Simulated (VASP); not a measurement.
TePd under changes of volume

One of the cells (28.313 Å³/atom); the others are scaled copies at fixed shape and fractional positions:

```
Pd Te
1.0
     4.06149    0.00000    0.00000
    -2.03075    3.51736    0.00000
     0.00000    0.00000    3.96382
Pd Te
1 1
Direct
  0.00000 0.00000 0.00000
  0.66667 0.33333 0.50000
```

Measurements of this composition are mostly on another form, of space group No. 194.

```yaml
Program: VASP 6.6.1
Functional: PBE
Potentials_or_basis: VASP PAW PBE potentials, release 64 (Pd, Te)
Cutoff: 520 eV
k_mesh: 8 × 8 × 7
Occupations: fermi-dirac, width 0.05 eV
Spin: no spin polarisation
```

```csv
volume (Å³/atom),energy over the lowest point (meV/atom),pressure (GPa)
26.092,0.00,-9.5
26.648,?,?
27.203,70.30,-10.7
28.313,147.89,-11.6
28.868,188.62,-11.9
29.423,230.30,-12.1
```

**Question.** What does the run at 26.648 Å³/atom give?

**Answer.** Energy over the lowest point 34.06 meV/atom; pressure -10.2 GPa.

Worked out: A Birch-Murnaghan fit of order 3 (a polynomial in V^(-2/3)) to the other rows has no minimum within the range. It gives 34.07 meV/atom at 26.648 Å³/atom, against the run's 34.06, and -dE/dV = -10.2 GPa, against -10.2.

Energies are extrapolated to zero smearing.

Run times: 6 timed runs behind this (PBE equation of state; inputs of 2 atoms) took 25 to 31 s of wall time each (median 30 s), on one MPI rank of Intel Xeon Platinum 8259CL (Skylake/Cascade Lake). Launch command: `mpirun -np 1 vasp_std > vasp.out`. The hosts were shared, so the times are rough.
